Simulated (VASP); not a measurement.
The system is CsMgPH12O10.

```xyz
25
Lattice="0.0000 5.0154 5.0154 5.0154 0.0000 5.0154 5.0154 5.0154 0.0000" Properties=species:S:1:pos:R:3 pbc="T T T"
Cs    7.5231    7.5231    7.5231
Mg    0.0000    0.0000    0.0000
H     2.6401    5.6007    5.6007
H     5.6007    7.3907    4.4301
H     7.3907    4.4301    5.6007
H     4.4301    2.6401    4.4301
H     2.6401    4.4301    4.4301
H     5.6007    2.6401    5.6007
H     7.3907    5.6007    4.4301
H     4.4301    7.3907    5.6007
H     4.4301    5.6007    7.3907
H     4.4301    4.4301    2.6401
H     5.6007    5.6007    2.6401
H     5.6007    4.4301    7.3907
P     2.5077    2.5077    2.5077
O     2.0780    5.0154    5.0154
O     5.0154    7.9528    5.0154
O     7.9528    5.0154    5.0154
O     5.0154    2.0780    5.0154
O     5.0154    5.0154    7.9528
O     5.0154    5.0154    2.0780
O     3.4080    3.4080    3.4080
O     3.4080    6.6228    6.6228
O     6.6228    6.6228    3.4080
O     6.6228    3.4080    6.6228
```

The cell comes from a database or a generator and needn't be the stable form of this composition.

Base run:

```yaml
Program: VASP 6.6.1
Functional: revPBE
Potentials_or_basis: VASP PAW PBE potentials, release 64 (Cs_sv, Mg, H, P, O)
Cutoff: 520 eV
k_mesh: 4 × 4 × 4
Occupations: fermi-dirac, width 0.02 eV
Spin: no spin polarisation
```

Its results: band gap on the k mesh 5.12 eV, indirect (least direct gap 5.16 eV); pressure 3.0 GPa; largest force 0.076 eV/Å.

Problem. The run is repeated on the same cell with these changes: functional from revPBE to PBE; occupations from fermi-dirac, width 0.02 eV to gaussian, width 0.01 eV. What comes out?

Solution. Band gap on the k mesh 4.89 eV, indirect (least direct gap 4.92 eV); pressure 1.3 GPa; largest force 0.068 eV/Å.

Caveats: spin-orbit coupling is left out, which moves the levels of the heavy elements; the PAW data sets were made with another functional, which shifts forces and pressure a little (some runs).

A k mesh can miss the band edges.

Of two timed runs behind this (inputs of 25 atoms), the shorter needed 7.8 min of wall time and the longer 9.7 min, on one MPI rank of Intel Xeon Platinum 8259CL (Skylake/Cascade Lake). Launch command: `mpirun -np 1 vasp_std > vasp.out`. The hosts were shared, so the times are rough.
